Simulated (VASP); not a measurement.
# BaTiO3 (Pm-3m) in VASP: band structure with PBEsol

Aim: the band structure of BaTiO3 with PBEsol.

Program: VASP 6.6.1. These are calculated values, not measurements. Logs are shortened: lines on timing, memory, paths and dates and some standing lists are left out, and cuts for length are marked.

### Step 1. The crystal as given

The structure is cubic, space group Pm-3m (No. 221). Conventional cell: a = 3.983 Å, b = 3.983 Å, c = 3.983 Å, α = 90.00°, β = 90.00°, γ = 90.00°. Ba (site symmetry m-3m) is surrounded by 12 O at 2.82 Å. Ti (site symmetry m-3m) has 6 O at 1.99 Å as nearest neighbours. O (site symmetry 4/mmm) has 2 Ti at 1.99 Å as nearest neighbours.

The cell was built by a generator and needn't be a form met in nature.

### Step 2. Band structure, PBEsol

Contents of POSCAR:

```
BaTiO3                                  
1.0
    3.9833307055     -0.0000000000     -0.0000000000
    0.0000000000      3.9833307055      0.0000000000
    0.0000000000      0.0000000000      3.9833307055
  Ba              Ti              O             
     1     1     3
Direct
     0.0000000000000000    0.0000000000000000    0.0000000000000000
     0.5000000000000000    0.5000000000000000    0.5000000000000000
     0.5000000000000000    0.5000000000000000    0.0000000000000000
     0.0000000000000000    0.5000000000000000    0.5000000000000000
     0.5000000000000000    0.0000000000000000    0.5000000000000000
```

Contents of INCAR.step1:

```
SYSTEM = BaTiO3
ALGO = Fast
EDIFF = 1E-6
ENCUT = 520
GGA = PS
ISIF = 2
ISMEAR = 0
KPAR = 2
LASPH = .True.
LCHARG = .True.
LMAXMIX = 4
LREAL = .False.
LWAVE = .False.
NBANDS = 28
NELM = 100
PREC = Accurate
SIGMA = 0.02
```

Contents of KPOINTS.step1:

```
k-points
0
Gamma
  8 8 8
  0 0 0
```

Contents of INCAR.step2:

```
SYSTEM = BaTiO3
ALGO = Fast
EDIFF = 1E-6
ENCUT = 520
GGA = PS
ICHARG = 11
ISIF = 2
ISMEAR = 0
KPAR = 2
LASPH = .True.
LCHARG = .False.
LMAXMIX = 4
LREAL = .False.
LWAVE = .False.
NBANDS = 28
NELM = 100
PREC = Accurate
SIGMA = 0.05
```

Contents of KPOINTS.step2:

```
path GXMGRX,MR
10
line-mode
reciprocal
 0.0000000000  0.0000000000  0.0000000000  G
 0.0000000000  0.5000000000  0.0000000000  X

 0.0000000000  0.5000000000  0.0000000000  X
 0.5000000000  0.5000000000  0.0000000000  M

 0.5000000000  0.5000000000  0.0000000000  M
 0.0000000000  0.0000000000  0.0000000000  G

 0.0000000000  0.0000000000  0.0000000000  G
 0.5000000000  0.5000000000  0.5000000000  R

 0.5000000000  0.5000000000  0.5000000000  R
 0.0000000000  0.5000000000  0.0000000000  X

 0.5000000000  0.5000000000  0.0000000000  M
 0.5000000000  0.5000000000  0.5000000000  R
```

Potentials or basis: VASP PAW PBE potentials, release 64 (Ba_sv, Ti_sv, O).

Launch:

```
$ cat potpaw_PBE.64/Ba_sv/POTCAR potpaw_PBE.64/Ti_sv/POTCAR potpaw_PBE.64/O/POTCAR > POTCAR
$ cp INCAR.step1 INCAR
$ cp KPOINTS.step1 KPOINTS
$ mpirun -np 2 vasp_std > vasp.out
$ cp INCAR.step2 INCAR
$ cp KPOINTS.step2 KPOINTS
$ mpirun -np 2 vasp_std > vasp.out
```

OUTCAR:

```text
SYSTEM = BaTiO3
   EDIFF = 1E-6
   ENCUT = 520
   GGA = PS
   ICHARG = 11
   ISIF = 2
   ISMEAR = 0
   LASPH = .True.
   LREAL = .False.
   NELM = 100
   PREC = Accurate

 ion  position               nearest neighbor table
   1  0.000  0.000  0.000-   3 2.82   4 2.82   5 2.82   4 2.82   5 2.82   3 2.82   4 2.82   4 2.82
                             3 2.82   5 2.82   5 2.82   3 2.82   2 3.45   2 3.45   2 3.45   2 3.45
   2  0.500  0.500  0.500-   3 1.99   4 1.99   5 1.99   3 1.99   5 1.99   4 1.99   1 3.45   1 3.45
                             1 3.45   1 3.45   1 3.45   1 3.45   1 3.45   1 3.45
   3  0.500  0.500  0.000-   2 1.99   2 1.99   1 2.82   1 2.82   1 2.82   1 2.82
   4  0.000  0.500  0.500-   2 1.99   2 1.99   1 2.82   1 2.82   1 2.82   1 2.82
   5  0.500  0.000  0.500-   2 1.99   2 1.99   1 2.82   1 2.82   1 2.82   1 2.82

  LATTYP: Found a simple cubic cell.
 ALAT       =     3.9833307055

  Lattice vectors:

 A1 = (   3.9833307055,   0.0000000000,   0.0000000000)
 A2 = (   0.0000000000,   3.9833307055,   0.0000000000)
 A3 = (   0.0000000000,   0.0000000000,   3.9833307055)

Analysis of symmetry for initial positions (statically):
=====================================================================
 Subroutine PRICEL returns:
 Original cell was already a primitive cell.

 Routine SETGRP: Setting up the symmetry group for a
 simple cubic supercell.

 Subroutine GETGRP returns: Found 48 space group operations
 (whereof 48 operations were pure point group operations)
 out of a pool of 48 trial point group operations.

The static configuration has the point symmetry O_h .

Analysis of symmetry for dynamics (positions and initial velocities):
=====================================================================
 Subroutine PRICEL returns:
 Original cell was already a primitive cell.

 Routine SETGRP: Setting up the symmetry group for a
 simple cubic supercell.

 Subroutine GETGRP returns: Found 48 space group operations
 (whereof 48 operations were pure point group operations)
 out of a pool of 48 trial point group operations.

The dynamic configuration has the point symmetry O_h .

 Subroutine INISYM returns: Found 48 space group operations
 (whereof 48 operations are pure point group operations),
 and found     1 'primitive' translations

----------------------------------------------------------------------------------------

                                     Primitive cell

  volume of cell :      63.2032

  direct lattice vectors                    reciprocal lattice vectors
     3.983330705  0.000000000  0.000000000     0.251046191  0.000000000  0.000000000
     0.000000000  3.983330705  0.000000000     0.000000000  0.251046191  0.000000000
     0.000000000  0.000000000  3.983330705     0.000000000  0.000000000  0.251046191

  length of vectors
     3.983330705  3.983330705  3.983330705     0.251046191  0.251046191  0.251046191

  position of ions in fractional coordinates (direct lattice)
     0.000000000  0.000000000  0.000000000
     0.500000000  0.500000000  0.500000000
     0.500000000  0.500000000  0.000000000
     0.000000000  0.500000000  0.500000000
     0.500000000  0.000000000  0.500000000

  ion indices of the primitive-cell ions
   primitive index   ion index
                 1           1
                 2           2
                 3           3
                 4           4
                 5           5

----------------------------------------------------------------------------------------

 KPOINTS: path GXMGRX,MR

Interpolating k-points between supplied coordinates.

 Line segments in fractional coordinates (reciprocal lattice):
    0.000000  0.000000  0.000000  ...  0.000000  0.500000  0.000000
    0.000000  0.500000  0.000000  ...  0.500000  0.500000  0.000000
    0.500000  0.500000  0.000000  ...  0.000000  0.000000  0.000000
    0.000000  0.000000  0.000000  ...  0.500000  0.500000  0.500000
    0.500000  0.500000  0.500000  ...  0.000000  0.500000  0.000000
    0.500000  0.500000  0.000000  ...  0.500000  0.500000  0.500000

 Generated    10 points on each line segment, for a total of     60 k-points:

 Following reciprocal coordinates:
            Coordinates               Weight
  0.000000  0.000000  0.000000      0.016667
  0.000000  0.055556  0.000000      0.016667
  0.000000  0.111111  0.000000      0.016667
  0.000000  0.166667  0.000000      0.016667
  0.000000  0.222222  0.000000      0.016667
  0.000000  0.277778  0.000000      0.016667
[... 16 lines left out ...]
  0.388889  0.388889  0.000000      0.016667
  0.333333  0.333333  0.000000      0.016667
 [... further k-points ...]
   k-points           NKPTS =     60   k-points in BZ     NKDIM =     60   number of bands    NBANDS=     28
   number of dos      NEDOS =    301   number of ions     NIONS =      5
   total plane-waves  NPLWV =  27000
   dimension x,y,z NGX =    30 NGY =   30 NGZ =   30
   dimension x,y,z NGXF=    60 NGYF=   60 NGZF=   60
   ions per type =               1   1   3
   NGX,Y,Z   is equivalent  to a cutoff of  12.52, 12.52, 12.52 a.u.
   NGXF,Y,Z  is equivalent  to a cutoff of  25.04, 25.04, 25.04 a.u.
 SYSTEM =  BaTiO3
   PREC   = accura    normal or accurate (medium, high low for compatibility)
   ISTART =      0    job   : 0-new  1-cont  2-samecut
   ICHARG =     11    charge: 1-file 2-atom 10-const
   ISPIN  =      1    spin polarized calculation?
   LNONCOLLINEAR =      F non collinear calculations
   LSORBIT =      F    spin-orbit coupling
   LASPH  =      T    aspherical Exc in radial PAW
   ENCUT  =  520.0 eV  38.22 Ry    6.18 a.u.   7.41  7.41  7.41*2*pi/ulx,y,z
   NELM   =    100;   NELMIN=  2; NELMDL=  0     # of ELM steps
   EDIFF  = 0.1E-05   stopping-criterion for ELM
   LREAL  =      F    real-space projection
[... 7 lines left out ...]
   TEBEG  =    0.0;   TEEND  =   0.0 temperature during run
   PSTRESS=    0.0 pullay stress
   NELECT =      40.0000    total number of electrons
   NUPDOWN=      -1.0000    fix difference up-down
   EMIN   =  10.00;   EMAX   =-10.00  energy-range for DOS
   EFERMI =   0.00;   METHOD = LEGACY
   ISMEAR =     0;   SIGMA  =   0.05  broadening in eV -4-tet -1-fermi 0-gaus
   EFERMI_NEDOS =   21; number of points for ismear=-14 and -15
   IALGO  =     68    algorithm
   IMIX   =      4    mixing-type and parameters
     AMIX     =   0.40;   BMIX     =  1.00
     AMIX_MAG =   1.60;   BMIX_MAG =  1.00
  volume/ion in A,a.u.               =      12.64        85.30
  Fermi-wavevector in a.u.,A,eV,Ry     =   1.405557  2.656118 26.879541  1.975590
  Thomas-Fermi vector in A             =   2.528006
   LORBIT       =      0    0 simple, 1 ext, 2 COOP (PROOUT), +10 PAW based schemes
   GGA     = PS    functional components
   LHFCALC =     F    Hartree Fock is set to
   AEXX    =    0.0000 exact exchange contribution
   IVDW    =     0    specifies the selected vdW correction
   LEPSILON=     F    determine dielectric tensor
   LRPA    =     F    only Hartree local field effects (RPA)
 non-spin polarized calculation
 RMM-DIIS sequential band-by-band and
 Gauss-broadening in eV      SIGMA  =   0.05
  energy-cutoff  :      520.00
  volume of cell :       63.20
 maximum number of plane-waves:      1743
 NGX is ok and might be reduce to    30

 number of electron      39.9999977 magnetization

 Free energy of the ion-electron system (eV)
  ---------------------------------------------------
  ext. energy  EPLUGINS =         0.00000000
  ---------------------------------------------------
  free energy    TOTEN  =       -40.46242928 eV

  energy without entropy =      -40.46242928  energy(sigma->0) =      -40.46242928

 E-fermi :   4.2341     XC(G=0): -11.5939

 val. band max:        3.8033196639   @ k =   0.5000   0.5000   0.5000
 cond. band min:       5.5296195009   @ k =   0.0000   0.0000   0.0000
 fundamental gap:      1.7262998370
 Fermi energy:         4.2341450828

 k-point     1 :       0.0000    0.0000    0.0000
  band No.  band energies     occupation
      1     -52.5057      2.00000
      2     -28.8379      2.00000
      3     -28.8379      2.00000
      4     -28.8379      2.00000
      5     -20.9247      2.00000
      6     -13.0448      2.00000
[... 20 lines left out ...]
     27       8.7322      0.00000
     28      11.1780      0.00000

 k-point     2 :       0.0000    0.0556    0.0000
  band No.  band energies     occupation
      1     -52.5056      2.00000
      2     -28.8396      2.00000
      3     -28.8378      2.00000
      4     -28.8378      2.00000
      5     -20.9208      2.00000
      6     -13.0458      2.00000
[... 20 lines left out ...]
     27       8.7967      0.00000
     28      11.2274      0.00000

 k-point     3 :       0.0000    0.1111    0.0000
  band No.  band energies     occupation
      1     -52.5055      2.00000
      2     -28.8447      2.00000
      3     -28.8376      2.00000
      4     -28.8376      2.00000
      5     -20.9095      2.00000
      6     -13.0525      2.00000
[... 20 lines left out ...]
     27       8.9857      0.00000
     28      11.5794      0.00000

 k-point     4 :       0.0000    0.1667    0.0000
  band No.  band energies     occupation
      1     -52.5054      2.00000
      2     -28.8524      2.00000
      3     -28.8373      2.00000
      4     -28.8373      2.00000
      5     -20.8921      2.00000
      6     -13.0723      2.00000
[... 578 lines left out ...]
     27      11.9741      0.00000
     28      13.7162      0.00000

 k-point    23 :       0.3889    0.3889    0.0000
  band No.  band energies     occupation
      1     -52.5036      2.00000
      2     -28.8858      2.00000
      3     -28.8854      2.00000
      4     -28.8339      2.00000
      5     -20.7282      2.00000
      6     -12.8361      2.00000
[... 20 lines left out ...]
     27      12.0789      0.00000
     28      13.4751      0.00000

 k-point    24 :       0.3333    0.3333    0.0000
  band No.  band energies     occupation
      1     -52.5039      2.00000
      2     -28.8790      2.00000
      3     -28.8783      2.00000
      4     -28.8345      2.00000
      5     -20.7534      2.00000
      6     -12.9327      2.00000
[... 20 lines left out ...]
     27      12.3345      0.00000
     28      12.4592      0.00000

 [... further k-points ...]

------------------------ aborting loop because EDIFF is reached ----------------------------------------

  FORCE on cell =-STRESS in cart. coord.  units (eV):
  Direction    XX          YY          ZZ          XY          YZ          ZX
  --------------------------------------------------------------------------------------
  -------------------------------------------------------------------------------------
  Total        5.7733624      5.7733624      5.7733624     -0.0000000     -0.0000000      0.0000000
  in kB      146.3525564    146.3525564    146.3525564     -0.0000000     -0.0000000      0.0000000
  external PRESSURE =     146.3525564 kB  Pullay stress =       0.0000000 kB

 VOLUME and BASIS-vectors are now :
 -----------------------------------------------------------------------------
  energy-cutoff  :      520.00
  volume of cell :       63.20
      direct lattice vectors                 reciprocal lattice vectors
     3.983330705  0.000000000  0.000000000     0.251046191  0.000000000  0.000000000
     0.000000000  3.983330705  0.000000000     0.000000000  0.251046191  0.000000000
     0.000000000  0.000000000  3.983330705     0.000000000  0.000000000  0.251046191

 POSITION                                       TOTAL-FORCE (eV/Angst)
 -----------------------------------------------------------------------------------
      0.00000      0.00000      0.00000         0.000000      0.000000      0.000000
      1.99167      1.99167      1.99167         0.000000      0.000000      0.000000
      1.99167      1.99167      0.00000         0.000000      0.000000      0.000000
      0.00000      1.99167      1.99167         0.000000      0.000000      0.000000
      1.99167      0.00000      1.99167         0.000000      0.000000      0.000000
 -----------------------------------------------------------------------------------
    total drift:                                0.000000      0.000000     -0.000000

  FREE ENERGIE OF THE ION-ELECTRON SYSTEM (eV)
  ---------------------------------------------------
  free  energy   TOTEN  =       -40.4624292842 eV

  energy  without entropy=      -40.4624292842  energy(sigma->0) =      -40.46242928
```

Run time: 85 s. Hardware: 2 MPI ranks of Intel Xeon 6975P-C (Granite Rapids), shared host; peak memory 0.22 GiB.

What came out:

| Quantity | Value |
| --- | --- |
| Band gap on the k mesh | 1.73 eV, indirect (least direct gap 1.86 eV) |
| Band gap along the path | 1.73 eV, indirect (least direct gap 1.86 eV) |

Levels at the corners of the path, in eV from the valence-band top:
```csv
point,band 16,band 17,band 18,band 19,band 20,band 21,band 22,band 23,band 24,band 25
Γ,-1.13,-1.13,-0.13,-0.13,-0.13,1.73,1.73,1.73,4.03,4.04
X,-2.01,-1.87,-1.87,-0.72,-0.72,1.90,3.56,3.56,4.04,6.09
X,-2.01,-1.87,-1.87,-0.72,-0.72,1.90,3.56,3.56,4.04,6.09
M,-2.79,-1.74,-0.87,-0.87,-0.09,3.57,3.57,3.99,4.90,7.85
M,-2.79,-1.74,-0.87,-0.87,-0.09,3.57,3.57,3.99,4.90,7.85
Γ,-1.13,-1.13,-0.13,-0.13,-0.13,1.73,1.73,1.73,4.03,4.03
Γ,-1.13,-1.13,-0.13,-0.13,-0.13,1.73,1.73,1.73,4.03,4.03
R,-2.41,-2.41,0.00,0.00,0.00,4.26,4.26,4.26,6.69,6.69
R,-2.41,-2.41,0.00,0.00,0.00,4.26,4.26,4.26,6.69,6.69
X,-2.01,-1.87,-1.87,-0.72,-0.72,1.90,3.56,3.56,4.04,6.09
M,-2.79,-1.74,-0.87,-0.87,-0.09,3.57,3.57,3.99,4.90,7.85
R,-2.41,-2.41,0.00,0.00,0.00,4.26,4.26,4.26,6.69,6.69
```

Caveat: the log is that of the step along the path at fixed density, whose energy, stress, charges and moments have no meaning; the PAW data sets were made with another functional, which shifts forces and pressure a little; spin-orbit coupling is left out, which moves the levels of the heavy elements.
